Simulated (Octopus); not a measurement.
# NbW (Fm-3m) in Octopus: equation of state

Aim: energy against volume of NbW in PBE, for its equilibrium volume and stiffness.

All numbers are computed with Octopus 16.4; they aren't measurements. Logs are shortened: lines on timing, memory, paths and dates and some standing lists are left out, and cuts for length are marked.

### 1 The structure

It takes space group Fm-3m (No. 225, cubic). The conventional cell has a = 5.347 Å, b = 5.347 Å, c = 5.347 Å, α = 90.00°, β = 90.00°, γ = 90.00°. Around Nb (site symmetry m-3m) lie 6 W at 2.67 Å. W (site symmetry m-3m) is surrounded by 6 Nb at 2.67 Å.

The cell was built by a generator and needn't be a form met in nature.

### 2 Equation of state, PBE, 19.10 Å³/atom

inp reads:

```
CalculationMode = gs
UnitsOutput = eV_Angstrom
PeriodicDimensions = 3
ExperimentalFeatures = yes
PseudopotentialSet = pseudodojo_pbe
%LatticeParameters
 1*angstrom | 1*angstrom | 1*angstrom
%
%LatticeVectors
 0 | 2.67328356 | 2.67328356
 2.67328356 | 0 | 2.67328356
 2.67328356 | 2.67328356 | 0
%
%ReducedCoordinates
 "Nb" | 0 | 0 | 0
 "W" | 0.5 | 0.5 | 0.5
%
%Spacing
 0.13036531*angstrom | 0.13036531*angstrom | 0.13036531*angstrom
%
DerivativesOrder = 8
%KPointsGrid
 9 | 9 | 9
%
KPointsUseSymmetries = yes
XCFunctional = gga_x_pbe + gga_c_pbe
SmearingFunction = fermi_dirac
Smearing = 0.05*eV
ExtraStates = 10
Eigensolver = chebyshev_filter
ConvRelDens = 3e-7
MaximumIter = 120
```

Potentials or basis: pseudodojo_pbe (PseudoDojo 0.5, PBE).

Command:

```
$ OMP_NUM_THREADS=1 octopus > out.log
```

out.log:

```text
Running octopus

[... 17 lines left out ...]

****************************** Species *******************************
  Species 'Nb'
    type             : pseudopotential
    file             : 'Nb.upf'
    file format      : UPF2
    valence charge   : 13.0
    atomic number    :  41
    form on file     : kleinman-bylander
    lmax             : 2
    llocal           : -1
    projectors per l : 2
    total projectors : 6
    application form : kleinman-bylander
    orbitals         : 10
    bound orbitals   : 10

  Species 'W'
    type             : pseudopotential
    file             : 'W.upf'
    file format      : UPF2
    valence charge   : 14.0
    atomic number    :  74
    form on file     : kleinman-bylander
    lmax             : 3
    llocal           : -1
    projectors per l : 2
    total projectors : 8
    application form : kleinman-bylander
    orbitals         : 10
    bound orbitals   : 10

**********************************************************************

***************************** Symmetries *****************************
Space group No.  225
International: Fm-3m
Schoenflies: Oh^5
Info: The system has    48 symmorphic symmetries that can be used.
  Index                Rotation matrix                      Fractional translations
    1 :     1   0   0     0   1   0     0   0   1      0.000000    0.000000    0.000000
    2 :    -1   0   0     0  -1   0     0   0  -1      0.000000    0.000000    0.000000
    3 :     1   0  -1     1   0   0     1  -1   0      0.000000    0.000000    0.000000
    4 :    -1   0   1    -1   0   0    -1   1   0      0.000000    0.000000    0.000000
    5 :     0   1  -1     1   0  -1     0   0  -1      0.000000    0.000000    0.000000
    6 :     0  -1   1    -1   0   1     0   0   1      0.000000    0.000000    0.000000
[... 40 lines left out ...]
   47 :     0   1  -1    -1   1   0     0   1   0      0.000000    0.000000    0.000000
   48 :     0  -1   1     1  -1   0     0  -1   0      0.000000    0.000000    0.000000
Info: The system also has     0 nonsymmorphic symmetries (not used for electrons).
**********************************************************************

Input: [CurvMethod = curv_affine]
Input: [DerivativesStencil = stencil_stargeneral]

****************************** Lattice *******************************
  Lattice Vectors [A]
    0.000000    2.673284    2.673284
    2.673284    0.000000    2.673284
    2.673284    2.673284    0.000000
  Cell volume =            38.2089 [A^3]
  Reciprocal-Lattice Vectors [A^-1]
   -1.175181    1.175181    1.175181
    1.175181   -1.175181    1.175181
    1.175181    1.175181   -1.175181
  Cell angles [degree]
    alpha =   60.000
    beta  =   60.000
    gamma =   60.000
**********************************************************************

Checking if the generated full k-point grid is symmetric

    35 k-points generated from parameters :
 ---------------------------------------------------
    n =    9    9    9

    s1  =  0.50  0.50  0.50

   index |      weight  |             coordinates              |
       1 |     0.001372 |    0.000000    0.000000    0.000000  |
       2 |     0.010974 |    0.111111    0.000000    0.000000  |
       3 |     0.008230 |    0.111111    0.111111    0.000000  |
       4 |     0.016461 |   -0.111111    0.111111    0.000000  |
       5 |     0.032922 |   -0.111111    0.111111    0.111111  |
       6 |     0.010974 |    0.222222    0.000000    0.000000  |
[... 27 lines left out ...]
      34 |     0.008230 |    0.444444    0.444444    0.000000  |
[... 51 lines left out ...]
      Inefficient FFT grid. A better grid would be: 30 30 30
Input: [FilterPotentials = filter_TS]
Info: Pseudopotential for Nb
  Radii for localized parts:
    local part     =  1.2 A
    non-local part =  1.2 A
    orbitals       =  6.4 A

Info: Pseudopotential for W
  Radii for localized parts:
    local part     =  1.3 A
    non-local part =  1.5 A
    orbitals       =  5.6 A

Input: [RelativisticCorrection = non_relativistic]
[... 11 lines left out ...]
      Block       2 contains       4 states:       5 -       8
      Block       3 contains       4 states:       9 -      12
      Block       4 contains       4 states:      13 -      16
      Block       5 contains       4 states:      17 -      20
      Block       6 contains       4 states:      21 -      24
Info: Ground-state allocation done.
Info: Could not find 'restart/gs' directory for restart.
[... 18 lines left out ...]
** Warning:
**   Cannot do LCAO for all states because there are not enough atomic orbitals.
**   Required: 24. Available: 20. 4 orbitals will be randomized.

Info: Unnormalized total charge =     26.994533
Info: Renormalized total charge =     27.000000

** Warning:
**   Symmetrization discrepancy ratio (scalar) =  2.05469E-04

Info: Setting up Hamiltonian.
Info: Performing initial LCAO calculation with     20 orbitals.
Info: Getting Hamiltonian matrix elements.

Eigenvalues [eV]
 #st  Spin   Eigenvalue      Occupation
#k =       1, k = (  0.000000,  0.000000,  0.000000)
   1   --   -62.967662       2.000000
   2   --   -41.971093       2.000000
   3   --   -27.336120       2.000000
   4   --   -27.336076       2.000000
   5   --   -27.336076       2.000000
   6   --   -18.239083       2.000000
[... 12 lines left out ...]
  19   --    18.982469       0.000000
  20   --    39.158881       0.000000
#k =       2, k = (  0.111111,  0.000000,  0.000000)
   1   --   -62.953230       2.000000
   2   --   -41.943255       2.000000
   3   --   -27.319775       2.000000
   4   --   -27.319740       2.000000
   5   --   -27.269692       2.000000
   6   --   -18.236046       2.000000
[... 12 lines left out ...]
  19   --    19.291688       0.000000
  20   --    39.438582       0.000000
[... 33 further k-points ...]
Fermi energy =    16.592795 eV
Generating random wavefunctions for states       21 and above
Orthogonalizing wavefunctions.
Info: Ground-state restart information will be written to 'restart/gs'.
Info: SCF using complex wavefunctions.
Info: Starting SCF iteration.

** Warning:
**   Symmetrization discrepancy ratio (scalar) =  3.16534E-02

*********************** SCF CYCLE ITER #    1 ************************
 etot  = -3.72835186E+03 abs_ev   =  4.44E+01 rel_ev   =  1.13E-01
 ediff =        1.37E+02 abs_dens =  2.14E+00 rel_dens =  7.91E-02
Matrix vector products: 875
Converged eigenvectors: 0

#  State  KPoint  Eigenvalue [eV]  Occupation    Error
      1       1      -62.969750    2.000000   ( 5.5E-08)
      1       2      -62.969478    2.000000   ( 1.5E-07)
      1       3      -62.969389    2.000000   ( 2.3E-07)
      1       4      -62.969069    2.000000   ( 2.6E-07)
      1       5      -62.968843    2.000000   ( 2.3E-07)
      1       6      -62.968790    2.000000   ( 2.5E-07)
      1      10      -62.968489    2.000000   ( 2.5E-07)
      1       7      -62.968353    2.000000   ( 4.4E-07)
[... 23 lines left out ...]
     24       9       27.653681    0.000000   ( 1.1E-01)
     24      15       27.830767    0.000000   ( 1.3E-01)
     24      27       28.072443    0.000000   ( 1.2E-01)
     24      10       28.132776    0.000000   ( 1.4E-01)
     24      11       28.180043    0.000000   ( 1.6E-01)
     24      20       28.441045    0.000000   ( 1.3E-01)
     24      28       28.809371    0.000000   ( 1.1E-01)
     24       1       30.499914    0.000000   ( 2.7E-02)

Density of states:

--------------------------%------%------------------------------------
--------------------------%------%------------------------------------
--------------------------%------%------------------------------------
--------------------------%------%-------------------%----------------
--------------------------%------%-------------------%---%------------
--------------------------%------%------------------%%%--%------------
--------------------------%------%------------------%%%%%%%-----------
%-------------------------%------%------------------%%%%%%%---%-------
%---------------%---------%------%-----------------%%%%%%%%---%%-%%---
%--------------%%---------%------%-----------------%%%%%%%%%%%%%%%%%--
                                                      ^

Fermi energy =    10.591702 eV

**********************************************************************

*********************** SCF CYCLE ITER #    2 ************************
 etot  = -3.73471329E+03 abs_ev   =  8.87E+00 rel_ev   =  2.21E-02
 ediff =        2.34E-01 abs_dens =  2.04E+00 rel_dens =  7.56E-02
Matrix vector products: 875
Converged eigenvectors: 0
[... 151 lines left out ...]
*********************** SCF CYCLE ITER #   15 ************************
 etot  = -3.75659508E+03 abs_ev   =  6.37E-05 rel_ev   =  1.54E-07
 ediff =        4.07E-06 abs_dens =  1.50E-06 rel_dens =  5.55E-08
Matrix vector products: 875
Converged eigenvectors: 35

#  State  KPoint  Eigenvalue [eV]  Occupation    Error
      1       1      -63.280523    2.000000   ( 2.3E-08)
      1       2      -63.280252    2.000000   ( 2.2E-08)
      1       3      -63.280164    2.000000   ( 2.2E-08)
      1       4      -63.279845    2.000000   ( 2.2E-08)
      1       5      -63.279621    2.000000   ( 2.2E-08)
      1       6      -63.279567    2.000000   ( 2.2E-08)
      1      10      -63.279270    2.000000   ( 2.1E-08)
      1       7      -63.279133    2.000000   ( 2.4E-08)
[... 23 lines left out ...]
     24      25       26.045572    0.000000   ( 3.9E-02)
     24      14       26.099331    0.000000   ( 5.9E-02)
     24      21       26.222092    0.000000   ( 5.0E-02)
     24      28       26.278968    0.000000   ( 4.0E-02)
     24      31       26.286313    0.000000   ( 2.5E-02)
     24      24       26.490033    0.000000   ( 5.0E-02)
     24      17       26.514594    0.000000   ( 6.2E-02)
     24      27       26.851383    0.000000   ( 5.7E-02)

Density of states:

---------------------------%-----%------------------------------------
---------------------------%-----%------------------------------------
---------------------------%-----%------------------------------------
---------------------------%-----%------------------------------------
---------------------------%-----%--------------------%%---%----------
---------------------------%-----%--------------------%%%-%%----------
---------------------------%-----%--------------------%%%%%%----------
%--------------%-----------%-----%--------------------%%%%%%%---%---%-
%--------------%-----------%-----%-------------------%%%%%%%%%--%%%%%-
%--------------%-----------%-----%-------------------%%%%%%%%%%%%%%%%%
                                                        ^

Fermi energy =    10.382074 eV

**********************************************************************

Info: SCF converged in   15 iterations

** Warning:
**   Some of the states are not fully converged!

Info: Number of matrix-vector products:      13125
Info: Finished writing information to 'restart/gs'.

Octopus emitted 19 warnings.
```

Run time: 8.3 min. Hardware: 1 thread of Arm Neoverse V1, shared host; peak memory 1.1 GiB.

What came out:

```yaml
Free_energy: -3756.6042 eV
Band_gap_on_the_k_mesh: none (metal or under the smearing width)
```

### 3 Equation of state, PBE, 18.72 Å³/atom (volume scaled by 0.98)

Changes to inp since step 2:

```diff
@@ -9,5 +9,5 @@
 %LatticeVectors
- 0 | 2.67328356 | 2.67328356
- 2.67328356 | 0 | 2.67328356
- 2.67328356 | 2.67328356 | 0
+ 0 | 2.655341519 | 2.655341519
+ 2.655341519 | 0 | 2.655341519
+ 2.655341519 | 2.655341519 | 0
 %
@@ -18,3 +18,3 @@
 %Spacing
- 0.13036531*angstrom | 0.13036531*angstrom | 0.13036531*angstrom
+ 0.12949034*angstrom | 0.12949034*angstrom | 0.12949034*angstrom
 %
```

Potentials or basis: pseudodojo_pbe (PseudoDojo 0.5, PBE).

Command:

```
$ OMP_NUM_THREADS=1 octopus > out.log
```

Run time: 8.4 min. Hardware: 1 thread of Arm Neoverse V1, shared host; peak memory 1.2 GiB.

Results (log left out):

```yaml
Free_energy: -3756.5900 eV
Band_gap_on_the_k_mesh: none (metal or under the smearing width)
```

### 4 Equation of state, PBE, 19.49 Å³/atom (volume scaled by 1.02)

Changes to inp since step 3:

```diff
@@ -9,5 +9,5 @@
 %LatticeVectors
- 0 | 2.655341519 | 2.655341519
- 2.655341519 | 0 | 2.655341519
- 2.655341519 | 2.655341519 | 0
+ 0 | 2.6909879406 | 2.6909879406
+ 2.6909879406 | 0 | 2.6909879406
+ 2.6909879406 | 2.6909879406 | 0
 %
@@ -18,3 +18,3 @@
 %Spacing
- 0.12949034*angstrom | 0.12949034*angstrom | 0.12949034*angstrom
+ 0.13122868*angstrom | 0.13122868*angstrom | 0.13122868*angstrom
 %
```

Command:

```
$ OMP_NUM_THREADS=1 octopus > out.log
```

Run time: 8.6 min. Hardware: 1 thread of Arm Neoverse V1, shared host; peak memory 1.1 GiB.

Results (log left out):

```yaml
Free_energy: -3756.5990 eV
Band_gap_on_the_k_mesh: none (metal or under the smearing width)
```

### 5 Equation of state, PBE, 18.34 Å³/atom (volume scaled by 0.96)

Changes to inp since step 4:

```diff
@@ -9,5 +9,5 @@
 %LatticeVectors
- 0 | 2.6909879406 | 2.6909879406
- 2.6909879406 | 0 | 2.6909879406
- 2.6909879406 | 2.6909879406 | 0
+ 0 | 2.6371536775 | 2.6371536775
+ 2.6371536775 | 0 | 2.6371536775
+ 2.6371536775 | 2.6371536775 | 0
 %
@@ -18,3 +18,3 @@
 %Spacing
- 0.13122868*angstrom | 0.13122868*angstrom | 0.13122868*angstrom
+ 0.12860340*angstrom | 0.12860340*angstrom | 0.12860340*angstrom
 %
```

Command:

```
$ OMP_NUM_THREADS=1 octopus > out.log
```

Run time: 8.8 min. Hardware: 1 thread of Arm Neoverse V1, shared host; peak memory 1.2 GiB.

The run converged. Its results:

```
Free energy            : -3756.5559 eV
Band gap on the k mesh : none (metal or under the smearing width)
```

### 6 Equation of state, PBE, 19.87 Å³/atom (volume scaled by 1.04)

Changes to inp since step 5:

```diff
@@ -9,5 +9,5 @@
 %LatticeVectors
- 0 | 2.6371536775 | 2.6371536775
- 2.6371536775 | 0 | 2.6371536775
- 2.6371536775 | 2.6371536775 | 0
+ 0 | 2.7084623779 | 2.7084623779
+ 2.7084623779 | 0 | 2.7084623779
+ 2.7084623779 | 2.7084623779 | 0
 %
@@ -18,3 +18,3 @@
 %Spacing
- 0.12860340*angstrom | 0.12860340*angstrom | 0.12860340*angstrom
+ 0.13208084*angstrom | 0.13208084*angstrom | 0.13208084*angstrom
 %
```

Potentials or basis: pseudodojo_pbe (PseudoDojo 0.5, PBE).

Command:

```
$ OMP_NUM_THREADS=1 octopus > out.log
```

Run time: 8.5 min. Hardware: 1 thread of Arm Neoverse V1, shared host; peak memory 1.1 GiB.

Results (log left out):

| Quantity | Value |
| --- | --- |
| Free energy | -3756.5816 eV |
| Band gap on the k mesh | none (metal or under the smearing width) |

### 7 Equation of state, PBE, 17.96 Å³/atom (volume scaled by 0.94)

Changes to inp since step 6:

```diff
@@ -9,5 +9,5 @@
 %LatticeVectors
- 0 | 2.7084623779 | 2.7084623779
- 2.7084623779 | 0 | 2.7084623779
- 2.7084623779 | 2.7084623779 | 0
+ 0 | 2.61871144 | 2.61871144
+ 2.61871144 | 0 | 2.61871144
+ 2.61871144 | 2.61871144 | 0
 %
@@ -18,3 +18,3 @@
 %Spacing
- 0.13208084*angstrom | 0.13208084*angstrom | 0.13208084*angstrom
+ 0.12770404*angstrom | 0.12770404*angstrom | 0.12770404*angstrom
 %
```

Potentials or basis: pseudodojo_pbe (PseudoDojo 0.5, PBE).

Command:

```
$ OMP_NUM_THREADS=1 octopus > out.log
```

out.log:

```text
Running octopus

[... 17 lines left out ...]

****************************** Species *******************************
  Species 'Nb'
    type             : pseudopotential
    file             : 'Nb.upf'
    file format      : UPF2
    valence charge   : 13.0
    atomic number    :  41
    form on file     : kleinman-bylander
    lmax             : 2
    llocal           : -1
    projectors per l : 2
    total projectors : 6
    application form : kleinman-bylander
    orbitals         : 10
    bound orbitals   : 10

  Species 'W'
    type             : pseudopotential
    file             : 'W.upf'
    file format      : UPF2
    valence charge   : 14.0
    atomic number    :  74
    form on file     : kleinman-bylander
    lmax             : 3
    llocal           : -1
    projectors per l : 2
    total projectors : 8
    application form : kleinman-bylander
    orbitals         : 10
    bound orbitals   : 10

[... 358 lines left out ...]
 etot  = -3.73651370E+03 abs_ev   =  8.02E+00 rel_ev   =  2.11E-02
 ediff =        2.14E-01 abs_dens =  1.76E+00 rel_dens =  6.52E-02
Matrix vector products: 875
Converged eigenvectors: 0
[... 151 lines left out ...]
*********************** SCF CYCLE ITER #   15 ************************
 etot  = -3.75649640E+03 abs_ev   =  1.73E-04 rel_ev   =  4.44E-07
 ediff =        1.13E-05 abs_dens =  3.38E-06 rel_dens =  1.25E-07
Matrix vector products: 875
Converged eigenvectors: 35

#  State  KPoint  Eigenvalue [eV]  Occupation    Error
      1       1      -62.336699    2.000000   ( 1.9E-08)
      1       2      -62.336292    2.000000   ( 1.3E-08)
      1       3      -62.336160    2.000000   ( 1.3E-08)
      1       4      -62.335680    2.000000   ( 1.7E-08)
      1       5      -62.335345    2.000000   ( 9.8E-09)
      1       6      -62.335262    2.000000   ( 1.2E-08)
      1      10      -62.334820    2.000000   ( 1.5E-08)
      1       7      -62.334610    2.000000   ( 1.1E-08)
[... 23 lines left out ...]
     24      10       27.529636    0.000000   ( 3.2E-02)
     24       5       27.661715    0.000000   ( 3.1E-02)
     24      17       27.677887    0.000000   ( 4.5E-02)
     24      31       27.741771    0.000000   ( 8.3E-03)
     24      28       27.787371    0.000000   ( 4.7E-02)
     24      24       27.988663    0.000000   ( 2.7E-02)
     24      14       28.006663    0.000000   ( 2.2E-02)
     24      27       28.207885    0.000000   ( 3.2E-02)

Density of states:

---------------------------%-----%------------------------------------
---------------------------%-----%------------------------------------
---------------------------%-----%------------------------------------
---------------------------%-----%------------------------------------
---------------------------%-----%---------------------%--------------
---------------------------%-----%--------------------%%--%%----------
---------------------------%-----%-------------------%%%-%%%----------
%--------------%-----------%-----%-------------------%%%%%%%%---%--%--
%--------------%-----------%-----%-------------------%%%%%%%%---%%-%%-
%--------------%-----------%-----%------------------%%%%%%%%%%%%%%%%%%
                                                        ^

Fermi energy =    11.228336 eV

**********************************************************************

Info: SCF converged in   15 iterations

** Warning:
**   Some of the states are not fully converged!

Info: Number of matrix-vector products:      13125
Info: Finished writing information to 'restart/gs'.

Octopus emitted 19 warnings.
```

Wall time 8.7 min (1 thread of Arm Neoverse V1, shared host); peak memory 1.2 GiB.

What came out:

- Free energy: -3756.5037 eV
- Band gap on the k mesh: none (metal or under the smearing width)

### 8 Equation of state, PBE, 20.25 Å³/atom (volume scaled by 1.06)

Changes to inp since step 7:

```diff
@@ -9,5 +9,5 @@
 %LatticeVectors
- 0 | 2.61871144 | 2.61871144
- 2.61871144 | 0 | 2.61871144
- 2.61871144 | 2.61871144 | 0
+ 0 | 2.7257141957 | 2.7257141957
+ 2.7257141957 | 0 | 2.7257141957
+ 2.7257141957 | 2.7257141957 | 0
 %
@@ -18,3 +18,3 @@
 %Spacing
- 0.12770404*angstrom | 0.12770404*angstrom | 0.12770404*angstrom
+ 0.13292214*angstrom | 0.13292214*angstrom | 0.13292214*angstrom
 %
```

Command:

```
$ OMP_NUM_THREADS=1 octopus > out.log
```

Run time: 8.5 min. Hardware: 1 thread of Arm Neoverse V1, shared host; peak memory 1.1 GiB.

It converged, with:

```
Free energy            : -3756.5614 eV
Band gap on the k mesh : none (metal or under the smearing width)
```

### 9 Equation of state, PBE

Potentials or basis: pseudodojo_pbe (PseudoDojo 0.5, PBE).

No new run: the results of the series are fitted here.

What came out:

```
Equilibrium volume : 19.21 Å³/atom (rough: see the caveat)
Bulk modulus       : 150 GPa (rough)
```

Energy against volume, from the lowest point:
```
volume (Å³/atom)  energy (meV/atom)
          17.958              50.26
          18.340              24.19
          18.722               7.10
          19.104               0.00
          19.487               2.62
          19.869              11.34
          20.251              21.43
```

Caveat: the fit is doubtful: noisy points or a state that changes with volume; the number of grid points is fixed, so the spacing changes with the cell, which shifts volumes and moduli. The run has no spin-orbit coupling, so splittings on W are missing.
